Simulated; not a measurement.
GaN: the change of phonon entropy and phonon heat capacity with temperature

All results are calculated. Harmonic vibrational free energy, entropy and heat capacity at constant volume, per atom, from the force constants of a q mesh, imaginary modes left out; plane waves with PAW datasets, Gamma-centred k mesh.

Structure of every row (space group P4_2/mnm, No. 136):
```
cell vectors (Å)
   5.5350     0.0000     0.0000
   0.0000     5.5350     0.0000
   0.0000     0.0000     3.2141
atoms (fractions of the cell vectors)
Ga  0.67942  0.67942  0.00000
Ga  0.17942  0.82058  0.50000
Ga  0.82058  0.17942  0.50000
Ga  0.32058  0.32058  0.00000
N   0.81780  0.81780  0.50000
N   0.18220  0.18220  0.50000
N   0.68220  0.31780  0.00000
N   0.31780  0.68220  0.00000
```

Settings of every row: functional PBE; dispersion none; spin none; wave cutoff 420 eV; k mesh 6x6x8; occupations fixed; smearing width 0 eV; pressure 0 GPa; phonon method linear response; q mesh 1x1x2.

Limits: coarse q mesh; field response not converged on the k mesh; phonon interpolation lacks quadrupole term; the cell comes from a prototype or a list of computed structures and needn't be the stable phase.

| row | temperature (K) | phonon entropy (kB/atom) | phonon heat capacity (kB/atom) | phonon free energy (meV/atom) |
| --- | --- | --- | --- | --- |
| 1 | 200 | 1.324 | 1.679 | 64 |
| 2 | 300 | 2.112 | 2.193 | 49.1 |
| 3 | 400 | 2.786 | 2.479 | 28 |
| 4 | 500 | 3.358 | 2.642 | 1.4 |
| 5 | 600 | 3.849 | 2.742 | -29.7 |
| 6 | 700 | 4.277 | 2.805 | -64.7 |
| 7 | 800 | ? | ? | ? |
| 8 | 900 | 4.992 | 2.879 | -144.8 |
| 9 | 1000 | 5.297 | 2.901 | -189.2 |

Question: what phonon entropy and phonon heat capacity should row 7 give?

Worked fit of phonon entropy. Entropy rises as the heat capacity times the change of ln T, so take t = ln(T / 300 K). The shown rows have t = -0.4055, 0, 0.2877, 0.5108, 0.6931, 0.8473, 1.0986, 1.204. Least squares give phonon entropy = 2.1369 + 2.19075 × t + 0.37128 × t² kB/atom; a straight line predicts inner rows, each left out in turn, worse (root mean square 0.09 against 0.02 kB/atom). The rows lie off it by 0.014, -0.025, -0.012, 0.005, 0.015, 0.017, 0.000, -0.016 (root mean square 0.015 kB/atom), a smooth pattern that one more power would take up: the form is only approximate. The slope at t = 0, 2.19 kB/atom, estimates the heat capacity at 300 K. The withheld row has t = 0.9808, so the fit gives 2.1369 + 2.19075 × (0.9808) + 0.37128 × (0.9808)² = 4.643 kB/atom.

The calculation gave 4.655 kB/atom. The fit lies 0.012 kB/atom (0.3 % of the column's range) below it; its largest miss of a shown row is 0.025 kB/atom.

Worked fit of phonon heat capacity. At high temperature a harmonic heat capacity falls short of its limit by a term in 1/T², so take t = (100 K / T)². The shown rows have t = 0.25, 0.11111, 0.0625, 0.04, 0.02778, 0.02041, 0.01235, 0.01. Least squares give phonon heat capacity = 2.9792 − 8.7644 × t + 14.277 × t² kB/atom; a straight line predicts inner rows, each left out in turn, worse (root mean square 0.081 against 0.015 kB/atom). The rows lie off it by -0.001, 0.011, -0.008, -0.009, -0.005, -0.001, 0.006, 0.008 (root mean square 0.007 kB/atom), a smooth pattern that one more power would take up: the form is only approximate. The constant, 2.9792 kB/atom, is to be held against the harmonic limit of 3 k_B an atom. The withheld row has t = 0.01562, so the fit gives 2.9792 − 8.7644 × (0.01562) + 14.277 × (0.01562)² = 2.846 kB/atom.

The calculation gave 2.848 kB/atom. The fit lies 0.002 kB/atom (0.16 % of the column's range) below it; its largest miss of a shown row is 0.011 kB/atom.

The other values of row 7: phonon free energy -103.3 meV/atom.

Timing: the PBE phonon run behind this needed 4.6 min of wall time on 4 threads of Arm Neoverse V1, with a peak memory of 2.8 GiB. Command: `dft run input.yaml --threads 4 --pin off --max-ram 8192MiB --backend cpu --events-out ev --progress --plain --runs-dir out`. The host was shared, so the time is rough. The program was a development build.
